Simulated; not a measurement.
Set up this calculation, as the native input.

- Task: band structure
- Functional: HSE06
- Potentials or basis: built-in PAW
- Cutoff: 420 eV (not typed: the program's choice for these potentials)
- k mesh: 5 × 5 × 4
- Occupations: fermi-dirac, width 0.05 eV
- Spin: no spin polarisation
- Path: [["G", "X", "M", "G", "Z", "R", "A", "Z"], ["X", "R"], ["M", "A"]]
- Points for each segment of the path: 4

IrRu:

```
Ru Ir
1.0
     2.75769    0.00000    0.00000
     0.00000    2.75769    0.00000
     0.00000    0.00000    3.89974
Ru Ir
1 1
Direct
  0.00000 0.00000 0.00000
  0.50000 0.50000 0.50000
```

The cell was built by a generator and needn't be a form met in nature.

These files were run (other wordings do the same):

input

```
crystal:
  lattice:
    - [2.75768628, 0.0, 0.0]
    - [0.0, 2.75768628, 0.0]
    - [0.0, 0.0, 3.89973641]
  atoms:
    - { symbol: Ru, position: [0.0, 0.0, 0.0] }
    - { symbol: Ir, position: [0.5, 0.5, 0.5] }
hamiltonian:
  xc: hse06
  pseudopotentials: { kind: paw }
kpoints:
  mp_grid: { grid: [5, 5, 4] }
  band_path:
    path:
      - [[0.0, 0.0, 0.0], [0.0, 0.5, 0.0], [0.5, 0.5, 0.0], [0.0, 0.0, 0.0], [0.0, 0.0, 0.5], [0.0, 0.5, 0.5], [0.5, 0.5, 0.5], [0.0, 0.0, 0.5]]
      - [[0.0, 0.5, 0.0], [0.0, 0.5, 0.5]]
      - [[0.5, 0.5, 0.0], [0.5, 0.5, 0.5]]
    npoints: 4
scf:
  occupations: { method: fermi_dirac, width: 0.05 }
  n_extra_bands: 6
output:
  forces: true
  stress: true
  eigenvalues: true
  fatbands: false
```

Results of the run:

| Quantity | Value |
| --- | --- |
| Pressure | -27.0 GPa |
| Band gap on the k mesh | none (metal or under the smearing width) |

Caveat: the k mesh is coarse (spacing up to 0.46 Å⁻¹), so the values aren't converged, least of all with exact exchange; so large a pressure means that the cell lies far from this level's equilibrium, or that cutoff or potentials fall short; spin-orbit coupling is left out, which moves the levels of the heavy elements; the PAW data sets come from PBE, with cores solved anew for the run's functional, which leaves a small shift of forces and pressure; the thresholds are loose for stress.

Run time: 20 s on 1 × NVIDIA H100 80GB HBM3 with 2 threads of AMD EPYC 7R13 Processor (Zen 3), with other jobs on the host, peak memory 1.9 GiB.
